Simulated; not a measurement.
# Mn, hcp: geometry optimisation

Theory: DFT, BLYP, plane waves (420 eV) with PAW, scalar-relativistic. The PAW files were generated under PBE, with cores re-solved for the functional.

k-point mesh 14×14×8, Fermi-Dirac smearing 0.05 eV, starting moments 3.00, -3.00 μB. Cell and atoms relax.

Starting structure:

```yaml
crystal:
  lattice:
    - [2.5517868831, 0.0, 0.0]
    - [-1.2758934415, 2.2099122658, 0.0]
    - [0.0, 0.0, 4.1670679801]
  atoms:
    - { symbol: Mn, position: [0.3333333333, 0.6666666667, 0.25], spin: 3.0 }
    - { symbol: Mn, position: [0.6666666667, 0.3333333333, 0.75], spin: -3.0 }
hamiltonian:
  xc: blyp
  pseudopotentials:
    kind: paw
    paw:
      Mn: "pseudopotentials/Mn.paw"
basis:
  ecutwfc: 420
  fft_grid_basis: typed
kpoints:
  mp_grid: { grid: [14, 14, 8], shift: [0, 0, 0] }
magnetization:
  spin_polarized: true
scf:
  occupations: { method: fermi_dirac, width: 0.05 }
relax:
  max_steps: 60
  f_tol: 0.01
  cell: {}
```

**Question.** What cell does the relaxation end in?

**Answer.** P6_3/mmc (spin ignored) with a = 2.518 Å, c = 4.080 Å (c/a = 1.620); 11.20 Å³ per atom against 11.75 at the start (-4.6 %).

**Question.** How much energy does the relaxation gain?

**Answer.** 14.9 meV per atom.

Path of the relaxation (the plane waves are chosen anew near the end, which can shift the energy a little):

```json
{"step": "0", "E − E(final) (meV/atom)": "14.91", "V (Å³/atom)": "11.750", "P (GPa)": "-8.06", "max force (eV/Å)": "0.000"}
{"step": "1", "E − E(final) (meV/atom)": "2.78", "V (Å³/atom)": "11.429", "P (GPa)": "-3.68", "max force (eV/Å)": "0.000"}
{"step": "2", "E − E(final) (meV/atom)": "-0.05", "V (Å³/atom)": "11.166", "P (GPa)": "0.71", "max force (eV/Å)": "0.000"}
{"step": "3", "E − E(final) (meV/atom)": "-0.12", "V (Å³/atom)": "11.206", "P (GPa)": "-0.03", "max force (eV/Å)": "0.000"}
{"step": "4", "E − E(final) (meV/atom)": "-0.12", "V (Å³/atom)": "11.204", "P (GPa)": "0.00", "max force (eV/Å)": "0.000"}
{"step": "5", "E − E(final) (meV/atom)": "0.00", "V (Å³/atom)": "11.204", "P (GPa)": "-0.03", "max force (eV/Å)": "0.000"}
```

**Question.** Which magnetic state does it end in?

**Answer.** antiferromagnetic, largest moment 0.69 μB in the atomic sphere; moments 0.69, -0.69 μB.

Run time: the BLYP relaxation behind this (2 atoms in its input) took 27 s of wall time on 2 threads of Intel Xeon 6975P-C (Granite Rapids). The host was shared, so the time is rough. The program was a development build.
